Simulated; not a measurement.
# Ga3P: a bulk modulus from differences

The structure comes from a proposed guess, relaxed at this level; another structure or a mixture of phases may lie lower.

Level of theory: DFT PBE, scalar-relativistic, plane waves, PAW. The final run on the 4-atom cell used 420 eV, a Γ-centred 10×10×6 mesh, 0.10 eV smearing and no spin polarisation.

```
Ga P
1.0
     3.72821    0.00000    0.00000
     0.00000    3.72821    0.00000
     0.00000    0.00000    6.48904
Ga P
3 1
Cartesian
  1.8641 0.0000 5.0513
  0.0000 1.8641 1.4377
  1.8641 1.8641 3.2445
  0.0000 0.0000 0.0000
```

The cell was set to several volumes, with shape and atoms relaxed at each where symmetry leaves them free. Pressure is positive in compression, and energies count from the lowest row. No row has a gap on its mesh.

```csv
row,V (Å³/atom),P (GPa),ΔE (meV/atom)
1,19.843,8.25,61.2
2,20.519,?,?
3,21.196,3.41,13.4
4,21.872,1.54,3.0
5,22.549,-0.03,0.0
6,23.225,-1.33,3.0
7,23.902,-2.44,11.1
8,24.804,-3.69,28.5
```

Question: Find B = −V·ΔP/ΔV from rows 4 and 6 and from rows 1 and 3, and from the two its slope B′ and its value B0 at zero pressure.

Answer: Rows 4 and 6 give −(21.872 + 23.225)/2 × (-1.33 − (1.54))/(23.225 − 21.872) = 47.8 GPa at a mean pressure of 0.10 GPa. Rows 1 and 3 give −(19.843 + 21.196)/2 × (3.41 − (8.25))/(21.196 − 19.843) = 73.4 GPa at a mean pressure of 5.83 GPa. So B′ = (73.4 − 47.8)/(5.83 − (0.10)) = 4.47 and B0 = 47.8 − 4.47 × (0.10) = 47.4 GPa. A third-order Birch–Murnaghan fit to all the energies gives B0 = 47.9 GPa and B′ = 4.7.

Question: Estimate the pressure and energy of row 2.

Answer: From row 5, V0 = 22.549 × (1 + (-0.03)/47.4) = 22.535 Å³/atom. Murnaghan's form P = (B0/B′)·[(V0/V)^B′ − 1] gives (47.4/4.47) × [(22.535/20.519)^4.47 − 1] = 5.52 GPa; the computed pressure is 5.61 GPa, so the estimate is off by -0.09 GPa. The work of compression from row 3, with the mean of the two pressures, gives ΔE = 13.4 + (5.52 + 3.41)/2 × (21.196 − 20.519)/160.2 × 1000 = 32.3 meV/atom (1 eV/Å³ = 160.2 GPa); the computed value is 32.2 meV/atom.

All volumes keep the k mesh of the relaxed cell. A later test with randomly moved atoms came back to the same energy, though modes that don't fit the test's cell weren't probed.

The compression curve describes a fairly soft solid that stiffens steadily: the difference estimate of B rises from 47.8 to 73.4 GPa between the two mean pressures. Overlap repulsion grows steeply as the atoms approach, while the bonding attraction changes more slowly, hence the positive B′. The coordinates describe a stretched diamond-like network in which P has four Ga neighbours and one Ga is bonded only to other Ga. Replacing P by Ga leaves too few valence electrons to fill all the bonding states of such a network, in keeping with the absence of a gap. This electron deficiency and the weaker Ga–Ga contacts probably explain why the material is much softer than zinc-blende GaP.

The close energy estimate for row 2 owes something to cancellation: the pressure is slightly too low, but averaging the end pressures overestimates the work along a convex curve. The resistance to compression found here doesn't show whether Ga3P would resist separation into GaP and gallium.

Wall time of the runs with 4 atoms in the input, where recorded: PBE fixed-volume relaxation (7 runs), 28 to 39 s each; PBE cell relaxation (2 runs), 22 to 37 s each. They ran on one thread of Intel Xeon 6975P-C (Granite Rapids). Launch command: `dft run input.yaml --threads 1 --pin off --max-ram 2560MiB --backend cpu --events-out ev --progress --plain --runs-dir out`. The times give a sense of scale, and aren't a controlled comparison. The hosts were shared with other jobs. The program was a development build.
